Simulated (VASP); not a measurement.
**MgSe (strained wurtzite): one PBE single-point calculation in two programs**

```
Mg Se
1.0
     4.05389    0.00000    0.00000
    -2.02695    3.51078    0.00000
     0.00000    0.00000    7.04554
Mg Se
2 2
Direct
  0.33333 0.66667 0.00561
  0.66667 0.33333 0.50561
  0.33333 0.66667 0.36939
  0.66667 0.33333 0.86939
```

The two codes use different PAW datasets and cutoffs. VASP's cell holds 16 valence electrons and the unnamed code's 52. The unnamed code's stress includes a Pulay correction; VASP's doesn't.

Cutoffs: 520 eV in VASP, 420 eV in the unnamed code. k meshes: 12×12×4 and 12×12×4.

|  | VASP | unnamed code |
| --- | --- | --- |
| gap between bands v and c | 2.65 eV | 2.66 eV |
| least direct gap | 2.65 eV | 2.66 eV |
| pressure | 3.6 GPa | 3.6 GPa |
| largest force | 0.02 eV/Å | 0.02 eV/Å |

Band v is the last that the valence electrons fill when counted band by band, and c is the next. Levels in eV from the top of v, the unnamed code:

```tsv
point	v−1	v	c	c+1
Γ	0.00	0.00	2.66	4.38
M	-1.14	-0.49	4.33	4.40
K	-1.60	-1.60	4.01	6.94
A	-0.18	-0.18	4.43	4.43
L	-0.85	-0.85	3.84	3.84
H	-0.90	-0.90	4.79	4.79
```

VASP:

```tsv
point	v−1	v	c	c+1
Γ	0.00	0.00	2.65	4.37
M	-1.15	-0.49	4.32	4.39
K	-1.61	-1.61	4.00	6.93
A	-0.18	-0.18	4.43	4.43
L	-0.85	-0.85	3.83	3.83
H	-0.91	-0.91	4.77	4.77
```

Forces (eV/Å), VASP:

```json
{"atom": "Mg", "Fx": "0.000", "Fy": "0.000", "Fz": "0.016"}
{"atom": "Mg", "Fx": "0.000", "Fy": "0.000", "Fz": "0.016"}
{"atom": "Se", "Fx": "0.000", "Fy": "0.000", "Fz": "-0.016"}
{"atom": "Se", "Fx": "0.000", "Fy": "0.000", "Fz": "-0.016"}
```

unnamed code:

```json
{"atom": "Mg", "Fx": "0.000", "Fy": "0.000", "Fz": "0.016"}
{"atom": "Mg", "Fx": "0.000", "Fy": "0.000", "Fz": "0.016"}
{"atom": "Se", "Fx": "0.000", "Fy": "0.000", "Fz": "-0.016"}
{"atom": "Se", "Fx": "0.000", "Fy": "0.000", "Fz": "-0.016"}
```

Run time: the PBE single point behind this (4 atoms in its input) took 74 s on one MPI rank of Intel Xeon Platinum 8488C. Launch command: `mpirun -np 1 vasp_std`. The host was shared with other jobs, which can slow a run.
